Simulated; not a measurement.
Zincblende KBr, relaxed with r2SCAN in a PAW code: the symmetry is F-43m (No. 216, cubic); conventional cell a = 7.377 Å, 50.17 Å³ an atom. K has 4 Br at 3.19 Å; Br has 4 K at 3.19 Å. The primitive cell holds 2 atoms in 100.35 Å³. The cell comes from a prototype generator: it can be a known phase or a hypothetical one. No magnetic order is allowed.

Computed values: HSE06+SOC (4×4×4) gives a least gap of 5.24 eV, with the direct gap within 0.05 eV of it. r2SCAN's ε∞ is 1.98. On the PBEsol cell (Ω = 97.37 Å³ for two atoms) PBEsol gives ω_TO = 120.0 cm⁻¹, Z* = ±1.031 and ε∞ = 2.083.

(1) What is the density?

(2) At what wavelength does absorption set in by HSE06+SOC, excitons left aside?

(3) What refractive index and reflectivity at normal incidence follow, below the gap and above the phonons?

(4) Work out the longitudinal frequency.

(5) What static dielectric constant follows from Lyddane-Sachs-Teller, and how strong is the polar coupling 1/ε∞ − 1/ε⁰?

Answers

(1) The cell holds 1 K, 1 Br: M = 1×39.098 + 1×79.904 = 119.00 u in V = 100.35 Å³. ρ = 1.66054 × M/V = 1.66054 × 119.00/100.35 = 1.969 g/cm³, for the static r2SCAN lattice.

(2) λ = 1239.84 eV nm/E: 237 nm for the least gap. That lies in the ultraviolet, so by this gap the crystal is transparent to visible light.

(3) n = √1.98 = 1.407; R = ((n − 1)/(n + 1))² = (0.407/2.407)² = 2.9 % a face.

(4) ω_LO² − ω_TO² = 4π Z*² e²/(ε∞ μ Ω), with μ = 39.10×79.90/119.00 = 26.253 u and e² = 14.400 eV Å; √(eV/(u Å²)) is 521.47 cm⁻¹. That gives 9.82e+03 cm⁻², so ω_LO = √(120.0² + 9.82e+03) = 155.6 cm⁻¹; the program prints 155.6.

(5) ε⁰ = ε∞ (ω_LO/ω_TO)² = 2.083 × (155.6/120.0)² = 3.50 (the run: 3.50). 1/ε∞ − 1/ε⁰ = 0.4801 − 0.2854 = 0.1947, the factor that enters the Fröhlich constant.

Only the levels marked +SOC include spin-orbit coupling.

The meshes of the hybrids are coarse, so their gaps aren't converged to the digits shown.

Time and hardware: 8 timed runs behind this took 2.6 s to 3.4 min of wall time each (median 13 s), on 2 threads of Arm Neoverse N1. Of these: PBE band structure (2 atoms), 4.7 s; PBEsol relaxation (2 atoms), 6.4 s; PBE relaxation (2 atoms), 8.3 s; r2SCAN relaxation (2 atoms), 17 s; PBEsol phonon run, 23 s. Launch command: `dft run input.yaml --threads 2 --pin off --max-ram 2211MiB --backend cpu --events-out ev --progress --plain --runs-dir out`. The times give a sense of scale, and aren't a controlled comparison. The hosts were shared, so the times are rough. The program was a development build.
